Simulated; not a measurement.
# CoSi8Ni3: a closer look at a trial structure, part 2 of 2

This session takes a relaxed cell of CoSi8Ni3 and sets out to repeat the electronic structure at other levels of theory.

DFT PBE, scalar-relativistic, plane waves, PAW.

## Step 4: The same geometry with LDA

File input.yaml:

```yaml
crystal:
  lattice:
    - [5.4096442, 0.0, 0.0]
    - [0.0, 5.4096442, 0.0]
    - [0.0, 0.0, 5.4096442]
  atoms:
    - { symbol: Co, position: [0.5, 0.5, 0.5] }
    - { symbol: Si, position: [0.748023, 0.251977, 0.251977] }
    - { symbol: Si, position: [0.251977, 0.251977, 0.748023] }
    - { symbol: Si, position: [0.748023, 0.748023, 0.748023] }
    - { symbol: Si, position: [0.251977, 0.748023, 0.251977] }
    - { symbol: Si, position: [0.251977, 0.748023, 0.748023] }
    - { symbol: Si, position: [0.748023, 0.748023, 0.251977] }
    - { symbol: Si, position: [0.251977, 0.251977, 0.251977] }
    - { symbol: Si, position: [0.748023, 0.251977, 0.748023] }
    - { symbol: Ni, position: [0.5, 0.0, 0.0] }
    - { symbol: Ni, position: [0.0, 0.0, 0.5] }
    - { symbol: Ni, position: [0.0, 0.5, 0.0] }
basis:
  ecutwfc: 420
kpoints:
  mp_grid: { grid: [8, 8, 8] }
  band_path:
    path:
      - [[0.0, 0.0, 0.0], [0.0, 0.5, 0.0], [0.5, 0.5, 0.0], [0.0, 0.0, 0.0], [0.5, 0.5, 0.5], [0.0, 0.5, 0.0]]
      - [[0.5, 0.5, 0.5], [0.5, 0.5, 0.0]]
    npoints: 10
hamiltonian:
  xc: lda
scf:
  occupations: { method: gaussian, width: 0.1 }
  n_extra_bands: 30
output:
  forces: true
  stress: true
  eigenvalues: true
  populations: true
  dos: { projected: true, de: 0.02, nscf_kmesh: { grid: [10, 10, 10] } }
  bader: false
  write_density: true
  write_potential: true
  elf: true
  volumetric_format: npy
```

The run is started by

```
$ dft run input.yaml --threads 4 --pin off --max-ram 8192MiB --backend cpu --events-out ev --progress --plain --runs-dir out
```

The program printed:

```text
Warning: RAYON_NUM_THREADS=4 ignored (pool sized by the plan → 4); use --threads N
scf.n_extra_bands = 30 over 52 filled bands (N_el = 103.0): the run solves 82 bands
Engine: dft, aarch64-unknown-linux-gnu
Pseudopotentials: kind: paw
Pseudopotential: Co, paw, valence charge 17, recommended cutoff 420 eV (normal), Co.paw
Pseudopotential: Si, paw, valence charge 4, recommended cutoff 420 eV (normal), Si.paw
Pseudopotential: Ni, paw, valence charge 18, recommended cutoff 420 eV (normal), Ni.paw
Functional definition: SPW92
  exchange = slater_x
  correlation = pw_c
Crystal: 12 atoms, lattice volume = 158.309 Å³
Basis set: ecut = 420 eV, 3071 PW (Γ)
Bands: 82, of which v1, the nominal top of the filled ones, is band 52 counted from 1 (51 counted from 0)
Symmetry: 48 space group operations
Space group: Pm-3m (ITA 221), of the structure as read, at distance tolerance 5.4e-5 Å
k-points: 35 of 512
Non-local potential: Co, projectors of the file, l = 0: 3, l = 1: 2, l = 2: 3, l = 3: 1
Non-local potential: Si, projectors of the file, l = 0: 2, l = 1: 2, l = 2: 2
Non-local potential: Ni, projectors of the file, l = 0: 3, l = 1: 2, l = 2: 3, l = 3: 1
PAW form: soft (Blöchl's): semilocal exchange-correlation on the pseudo side does not see the compensation charge
PAW frozen core: Co, regenerated for the run's functional, and the local potential with it (the file was generated under x = pbe(κ = 0.804, μ = 0.2195149727645171), c = pbe(β = 0.06672455060314922))
PAW frozen core: Si, regenerated for the run's functional, and the local potential with it (the file was generated under x = pbe(κ = 0.804, μ = 0.2195149727645171), c = pbe(β = 0.06672455060314922))
PAW frozen core: Ni, regenerated for the run's functional, and the local potential with it (the file was generated under x = pbe(κ = 0.804, μ = 0.2195149727645171), c = pbe(β = 0.06672455060314922))
PAW one-centre angular grid: Co, 590 points (default); XC on 64 Gauss nodes
PAW one-centre angular grid: Si, 110 points (default); XC on 64 Gauss nodes
PAW one-centre angular grid: Ni, 590 points (default); XC on 64 Gauss nodes
Initial density: superposition of atomic densities (neutral atoms: chi_scale 0, normalization atom), corrected by the library's trained network
Initial wavefunctions: pseudopotential atomic-orbital guess
Functional: x = slater, c = lda
SCF iter   1: F=—  HF=-27258.357591 eV  |F-HF|=—  |Δ(HF+E_count)|=         —  Δρ=1.75e-2  dr2=2.55e-1  ethr=1.77e-3  ⟨swp⟩=5.6  Hψ=12056  notcnv=0  defer=297
preconditioner: auto → Kerker (q_TF=auto, 2.540 Å⁻¹)  [metal: Δε(μ)=0.043 eV  Ē_g=10.434 eV  σ=0.100 eV  W_gap=0.23  n_scr=32 (ndim 8)  ℏωp=24.9 eV  f_vac=0.001  D(μ)=3.73/eV (n_scr^D=26)]
SCF iter   2: F=—  HF=-27258.324060 eV  |F-HF|=—  |Δ(HF+E_count)|=   3.35e-2  Δρ=5.66e-3  dr2=2.82e-2  ethr=2.47e-4  ⟨swp⟩=2.0  Hψ=3558  notcnv=0  defer=690
SCF iter   3: F=—  HF=-27258.320404 eV  |F-HF|=—  |Δ(HF+E_count)|=   3.66e-3  Δρ=1.09e-3  dr2=1.62e-3  ethr=2.73e-5  ⟨swp⟩=2.1  Hψ=3143  notcnv=0  defer=690
SCF iter   4: F=—  HF=-27258.319819 eV  |F-HF|=—  |Δ(HF+E_count)|=   5.85e-4  Δρ=3.10e-4  dr2=1.50e-4  ethr=1.57e-6  ⟨swp⟩=2.1  Hψ=3291  notcnv=0  defer=690
SCF iter   5: F=—  HF=-27258.319751 eV  |F-HF|=—  |Δ(HF+E_count)|=   6.75e-5  Δρ=2.30e-4  dr2=7.66e-5  ethr=1.46e-7  ⟨swp⟩=2.0  Hψ=3617  notcnv=0  defer=690
SCF iter   6: F=—  HF=-27258.319758 eV  |F-HF|=—  |Δ(HF+E_count)|=   6.96e-6  Δρ=3.37e-5  dr2=2.06e-6  ethr=7.44e-8  ⟨swp⟩=2.1  Hψ=2395  notcnv=0  defer=690
SCF iter   7: F=—  HF=-27258.319758 eV  |F-HF|=—  |Δ(HF+E_count)|=   2.46e-7  Δρ=3.02e-5  dr2=9.56e-7  ethr=2.00e-9  ⟨swp⟩=2.0  Hψ=3864  notcnv=0  defer=690
SCF iter   8: F=-27258.319758 eV  HF=-27258.319758 eV  |F-HF|=3.95e-8  |Δ(HF+E_count)|=   1.36e-7  Δρ=7.20e-6  dr2=7.34e-8  ethr=9.71e-11  ⟨swp⟩=15.3  Hψ=23422  notcnv=0
SCF 1 converged in 8 iterations: F = -27258.319758 eV  dr2 = 7.34e-8
NSCF: frozen V_eff on 62 k-points
NSCF: frozen V_eff on 56 k-points
SCF converged after 8 iterations
Free energy (F): -27258.319758 eV
Harris-Foulkes:  -27258.319758 eV  (|F-HF|=3.95e-8)
Internal energy: -27258.301438 eV  (E = F + TS)
E sigma→0 (E₀):  -27258.310598 eV
Entropy (-TS):   -0.018320 eV (-1.527 meV/atom)
Fermi energy:    12.885902 eV
--- Per-component energies (eV) ---
  E_band       = -1344.043330
  E_kinetic    = 1660.178162
  E_local      = -18886.263407  (includes V_loc(G=0)·N_el)
  E_nonlocal   = 2562.652676
  E_hartree    = 8162.308215
  E_xc         = -866.987986
  E_vxc        = -933.211599  (∫ρ·V_xc dr)
  E_paw        = -10020.149877  (= ΣΔE_a)
  E_vpaw       = -2071.976568  (= ΣTr[D̂ρ^β])
  E_aug_tail   = 0.001311  (compensation charges beyond the density's cutoff)
  E_ewald      = -9872.435790
  E_core_change = 2.395258  (= ΣΔE_core)
  E_smearing   = -0.018320  (= −TS)
  E_closure    = 0.000000  (closes the sum)
  Σ components = -27258.319758   (vs F -27258.319758, Δ=0.00e0)
--- Forces (eV/Å), atoms counted from 1 ---
  atom   1  Co     0.00000000     0.00000000    -0.00000000
  atom   2  Si    -0.01093681     0.01093681     0.01093681
  atom   3  Si     0.01093681     0.01093681    -0.01093681
  atom   4  Si    -0.01093681    -0.01093681    -0.01093681
  atom   5  Si     0.01093681    -0.01093681     0.01093681
  atom   6  Si     0.01093681    -0.01093681    -0.01093681
  atom   7  Si    -0.01093681    -0.01093681     0.01093681
  atom   8  Si     0.01093681     0.01093681     0.01093681
  atom   9  Si    -0.01093681     0.01093681    -0.01093681
  atom  10  Ni     0.00000000    -0.00000000    -0.00000000
  atom  11  Ni     0.00000000     0.00000000     0.00000000
  atom  12  Ni     0.00000000     0.00000000     0.00000000
  max |Σ_I F_I| component: 1.21e-17 eV/Å
--- Stress (GPa, compression-positive) ---
       -8.097750      -0.000000       0.000000
        0.000000      -8.097750      -0.000000
        0.000000      -0.000000      -8.097750
  P = ⅓ Tr σ = -8.0977 GPa (-80.977 kbar)
--- Band table (eV; the first three rows and the last of 35) ---
  k-point 0: bands = ["-90.8865", "-90.8865", "-90.8865", "-81.7989", "-51.7284", "-51.7284", "-51.7284", "-51.7283", "-51.7283", "-51.7283", "-51.6905", "-51.6905", "-51.6905", "-45.5194", "-45.5194", "-45.5194", "-0.8063", "3.1729", "3.1729", "3.1729", "4.9406", "4.9406", "5.1158", "5.6698", "5.6698", "5.6698", "7.8183", "7.8183", "7.8183", "8.4647", "8.4647", "8.4647", "8.5730", "8.5730", "8.5730", "9.3191", "9.3191", "9.3191", "9.4382", "9.4382", "9.5797", "9.6749", "9.6749", "9.7088", "9.7088", "9.7088", "9.8072", "10.4968", "10.4968", "12.5400", "12.7755", "12.7755", "12.7755", "14.5306", "14.5306", "14.5636", "14.8987", "14.8987", "14.8987", "15.3285", "15.3285", "15.3285", "17.6509", "17.6509", "17.6509", "20.0679", "20.0679", "20.7506", "20.7506", "20.7506", "21.1262", "21.1262", "21.1262", "21.2998", "21.2998", "21.2998", "22.0476", "22.5666", "22.5666", "22.5878", "23.9568", "23.9568"]
  k-point 1: bands = ["-90.8865", "-90.8865", "-90.8865", "-81.7989", "-51.7284", "-51.7284", "-51.7284", "-51.7283", "-51.7283", "-51.7283", "-51.6905", "-51.6905", "-51.6905", "-45.5194", "-45.5194", "-45.5194", "-0.7291", "2.6779", "3.2330", "3.2330", "5.0131", "5.1185", "5.4868", "5.4868", "5.5979", "5.7283", "7.6940", "7.8237", "7.8237", "8.0854", "8.1750", "8.4116", "8.4116", "8.6706", "8.6706", "9.3193", "9.3995", "9.3995", "9.4299", "9.5108", "9.6738", "9.7043", "9.7277", "9.8068", "9.8068", "9.8464", "9.8995", "10.4990", "10.6254", "12.5269", "12.8205", "12.9144", "12.9144", "14.0088", "14.0088", "14.5621", "14.7499", "14.7970", "15.0017", "15.1152", "16.3280", "16.3280", "16.9204", "17.7516", "17.7516", "19.5194", "19.5194", "20.0856", "20.7148", "20.8701", "20.8701", "20.8883", "21.1365", "21.2989", "21.9734", "22.2402", "22.2402", "22.3979", "22.5125", "22.5452", "23.0335", "23.1944"]
  k-point 2: bands = ["-90.8865", "-90.8865", "-90.8865", "-81.7989", "-51.7284", "-51.7284", "-51.7284", "-51.7283", "-51.7283", "-51.7283", "-51.6905", "-51.6905", "-51.6905", "-45.5194", "-45.5194", "-45.5194", "-0.4984", "1.8540", "3.4114", "3.4114", "5.0587", "5.0587", "5.2282", "5.3414", "5.9007", "6.6621", "7.3727", "7.4025", "7.4914", "7.8423", "7.8423", "8.2553", "8.2553", "8.9266", "8.9266", "9.3194", "9.3199", "9.4867", "9.4867", "9.5683", "9.6960", "9.7547", "9.8579", "9.8970", "10.1471", "10.1471", "10.2588", "10.5228", "10.9082", "12.5104", "12.8949", "12.9449", "12.9449", "13.4636", "13.4636", "14.0004", "14.6391", "15.4126", "15.5127", "15.7437", "16.0133", "17.4976", "17.4976", "18.0397", "18.0397", "18.1505", "18.1505", "20.1367", "20.1773", "20.1773", "20.6195", "20.6972", "21.1637", "21.3006", "21.3292", "21.5021", "22.1166", "22.3863", "22.4634", "23.1853", "23.1853", "23.3538"]
  k-point 34: bands = ["-90.8865", "-90.8865", "-90.8865", "-81.7990", "-51.7286", "-51.7286", "-51.7286", "-51.7281", "-51.7281", "-51.7281", "-51.6910", "-51.6902", "-51.6902", "-45.5194", "-45.5194", "-45.5194", "2.4106", "2.4106", "2.4106", "2.4224", "2.9746", "2.9746", "2.9746", "3.1204", "8.1812", "8.1812", "8.1812", "8.2056", "8.2056", "8.3470", "8.3470", "8.3470", "9.2274", "9.3749", "9.3749", "9.3749", "9.5912", "9.5912", "9.5912", "9.9328", "9.9328", "9.9328", "10.2536", "10.2536", "11.4720", "11.4720", "11.4720", "11.6529", "11.6529", "11.6529", "11.6656", "11.6656", "14.6236", "14.6236", "14.6236", "14.8036", "14.8036", "14.8036", "14.8585", "15.0179", "15.0179", "15.0179", "15.0633", "15.0633", "15.5935", "15.7503", "15.7503", "15.7503", "22.0576", "22.0576", "22.0576", "22.2456", "22.2456", "22.2687", "22.2687", "22.2687", "22.8345", "22.8345", "22.8345", "22.9828", "23.9412", "23.9412"]
--- Löwdin populations: 12 sites ---
  site symbol       q [e]
     0     Co     16.6879
     1     Si      4.0440
     2     Si      4.0440
     3     Si      4.0440
     4     Si      4.0440
     5     Si      4.0440
     6     Si      4.0440
     7     Si      4.0440
     8     Si      4.0440
     9     Ni     17.5106
    10     Ni     17.5106
    11     Ni     17.5106
  spilling = 0.013870 (of n_electrons = 103.000000)
```

Wall time 30 s (4 threads of Arm Neoverse V1, shared host); peak memory 0.93 GiB.

By site:

```tsv
atom	Löwdin electrons
Co1	16.69
Si2	4.04
Si3	4.04
Si4	4.04
Si5	4.04
Si6	4.04
Si7	4.04
Si8	4.04
Si9	4.04
Ni10	17.51
Ni11	17.51
Ni12	17.51
```

The Löwdin counts miss 1.43 of the 103 electrons, which the atomic orbitals do not span, so they are no charges.

From bands.tsv, the levels nearest the Fermi level at the path's corners, in eV from the Fermi level:

```
point  band 49  band 50  band 51  band 52  band 53  band 54  band 55  band 56
    Γ    -2.39    -0.35    -0.11    -0.11    -0.11     1.65     1.65     1.68
    X    -1.56    -1.39    -1.39    -1.33    -0.39     0.07     2.07     2.23
    M    -1.01    -1.01    -0.98    -0.60     1.06     1.06     1.33     1.51
    Γ    -2.39    -0.35    -0.11    -0.11    -0.11     1.65     1.65     1.68
    R    -1.23    -1.23    -1.22    -1.22     1.74     1.74     1.74     1.92
    X    -1.56    -1.39    -1.39    -1.33    -0.39     0.07     2.07     2.23
    R    -1.23    -1.23    -1.22    -1.22     1.74     1.74     1.74     1.92
    M    -1.01    -1.01    -0.98    -0.60     1.06     1.06     1.33     1.51
```

Counts of states by energy window (eV from the Fermi level), total and by projection:

```csv
from,to,total,Co 3d,Si 3s,Si 3p,Ni 3d
-8,-7,3.10,0.13,1.24,1.14,0.48
-7,-6,3.12,0.13,0.59,1.67,0.55
-6,-5,5.49,0.27,0.39,2.98,1.61
-5,-4,11.73,0.84,0.31,4.64,5.63
-4,-3,14.71,1.49,0.20,1.96,10.54
-3,-2,11.46,3.01,0.26,1.99,5.65
-2,-1,6.74,1.86,0.26,2.72,1.43
-1,0,2.69,0.31,0.32,1.27,0.50
0,1,4.06,0.48,1.19,1.21,0.88
1,2,4.92,0.35,1.33,2.06,0.62
2,3,6.14,0.33,0.66,3.18,0.62
3,4,5.26,0.19,0.66,2.75,0.29
4,5,6.29,0.14,0.57,3.22,0.23
5,6,6.02,0.09,0.38,3.04,0.14
```

Below -8 eV lie 44 or so more states.

Density in a lattice plane of the grid's cell (edges 5.41 and 5.41 Å, at 0.500 of the third edge), which holds Co and Ni.

Ten even steps from '0' (0.02 e/Å³) to '9' (60.34 e/Å³):
```
531000000000000000000013
100000000000000000000000
000000000000000000000000
000000000000000000000000
000000000000000000000000
000000000000000000000000
000000000000000000000000
000000000000100000000000
000000000013431000000000
000000000015951000000000
000000000013431000000000
000000000000100000000000
000000000000000000000000
000000000000000000000000
000000000000000000000000
000000000000000000000000
000000000000000000000000
100000000000000000000000
531000000000000000000013
962000000000000000000026
```
Columns run along the first of these edges and rows up along the second, over one cell in 24 and 20 even steps from the bottom left corner. Atoms in the plane (fractional): Co at (0.50, 0.50), Ni at (0.00, 0.00).

ELF in the same plane.

Ten even steps from '0' (0.01) to '9' (0.98):
```
543222321000000012322234
332223332100000123332223
222234543211111234543222
222455554332223345555422
223455665433233456655432
222345665422222456654322
011234553212221235543211
000123432124542123432100
000012321258985212321000
000012222379997322221000
000012321258985212321000
000123432124542123432100
011234553212221235543211
222345665422222456654322
223455665433233456655432
222455554332223345555422
222234543211111234543222
332223332100000123332223
543222321000000012322234
764222221000000012222246
```
Columns run along the first of these edges and rows up along the second, over one cell in 24 and 20 even steps from the bottom left corner. Atoms in the plane (fractional): Co at (0.50, 0.50), Ni at (0.00, 0.00).

Both are smooth fields of the valence electrons: close to the nuclei they are not physical.

Maxima of ELF outside the ion cores: 0.78 on the Si–Co line, 0.9 Å from Si; 0.77 on the Si–Ni line, 0.9 Å from Si.

## Step 5: Changing settings: xc_grid 4

input.yaml: that of step 4 with these lines changed.

```diff
@@ -20,9 +20,5 @@
   ecutwfc: 420
+  xc_grid: 4
 kpoints:
   mp_grid: { grid: [8, 8, 8] }
-  band_path:
-    path:
-      - [[0.0, 0.0, 0.0], [0.0, 0.5, 0.0], [0.5, 0.5, 0.0], [0.0, 0.0, 0.0], [0.5, 0.5, 0.5], [0.0, 0.5, 0.0]]
-      - [[0.5, 0.5, 0.5], [0.5, 0.5, 0.0]]
-    npoints: 10
 hamiltonian:
@@ -31,13 +27,5 @@
   occupations: { method: gaussian, width: 0.1 }
-  n_extra_bands: 30
 output:
   forces: true
+  eigenvalues: true
   stress: true
-  eigenvalues: true
-  populations: true
-  dos: { projected: true, de: 0.02, nscf_kmesh: { grid: [10, 10, 10] } }
-  bader: false
-  write_density: true
-  write_potential: true
-  elf: true
-  volumetric_format: npy
```

The run is started by

```
$ dft run input.yaml --threads 4 --pin off --max-ram 8192MiB --backend cpu --events-out ev --progress --plain --runs-dir out
```

The program printed, cut to the lines that bear on the results:

```text
Warning: RAYON_NUM_THREADS=4 ignored (pool sized by the plan → 4); use --threads N
[...]
Pseudopotentials: kind: paw
Pseudopotential: Co, paw, valence charge 17, recommended cutoff 420 eV (normal), Co.paw
Pseudopotential: Si, paw, valence charge 4, recommended cutoff 420 eV (normal), Si.paw
Pseudopotential: Ni, paw, valence charge 18, recommended cutoff 420 eV (normal), Ni.paw
Functional definition: SPW92
[...]
Crystal: 12 atoms, lattice volume = 158.309 Å³
Basis set: ecut = 420 eV, 3071 PW (Γ), exchange–correlation on 160×160×160 points (64 copies of the dense FFT grid, shifted against one another)
Bands: 64, of which v1, the nominal top of the filled ones, is band 52 counted from 1 (51 counted from 0)
Symmetry: 48 space group operations
Space group: Pm-3m (ITA 221), of the structure as read, at distance tolerance 5.4e-5 Å
k-points: 35 of 512
[...]
SCF converged after 9 iterations
Free energy (F): -27258.319762 eV
[...]
E sigma→0 (E₀):  -27258.310602 eV
Entropy (-TS):   -0.018320 eV (-1.527 meV/atom)
Fermi energy:    12.885928 eV
[...]
--- Forces (eV/Å), atoms counted from 1 ---
  atom   1  Co     0.00000000    -0.00000000     0.00000000
  atom   2  Si    -0.01093389     0.01093389     0.01093389
  atom   3  Si     0.01093389     0.01093389    -0.01093389
  atom   4  Si    -0.01093389    -0.01093389    -0.01093389
  atom   5  Si     0.01093389    -0.01093389     0.01093389
  atom   6  Si     0.01093389    -0.01093389    -0.01093389
  atom   7  Si    -0.01093389    -0.01093389     0.01093389
  atom   8  Si     0.01093389     0.01093389     0.01093389
[...]
--- Stress (GPa, compression-positive) ---
       -8.097969       0.000000       0.000000
        0.000000      -8.097969       0.000000
        0.000000       0.000000      -8.097969
  P = ⅓ Tr σ = -8.0980 GPa (-80.980 kbar)
--- Band table (eV; the first three rows and the last of 35) ---
[...]
```

It took 7.1 s on 4 threads of Arm Neoverse V1, shared host; peak memory 0.75 GiB.

```tsv
run	ending	energy change	pressure (GPa)	gap (eV)	force (eV/Å)	cycles	time
step 4	converged	0	-8.1	0.00	0.02	8	30 s
variant	converged	0.0 meV/atom	-8.1	0.00	0.02	9	7.1 s
```

Changing the numerical grids hardly moves the energy: 0.0 meV/atom.

## Step 6: Comparison of the levels of theory

```tsv
level	gap (eV)	pressure (GPa)	CPU time	against the first
PBE	0.00	0.0	1.9 min	× 1
r2SCAN	0.00	-5.4	3.3 min	× 1.7
LDA	0.00	-8.1	2 min	× 1
```

All at the geometry relaxed with the first.

## Step 7: Results

This closing draws on all 2 parts.

```
                          quantity                 value
                      gap (r2SCAN)          none (metal)
states at the Fermi level (r2SCAN)  1.70 per eV per cell
                         gap (LDA)          none (metal)
   states at the Fermi level (LDA)  2.32 per eV per cell
```

All levels find a metal. At this fixed cell LDA gives -8.1 GPa, so it would relax to a smaller volume. The final runs have no spin polarisation, so a magnetic state may lie lower.
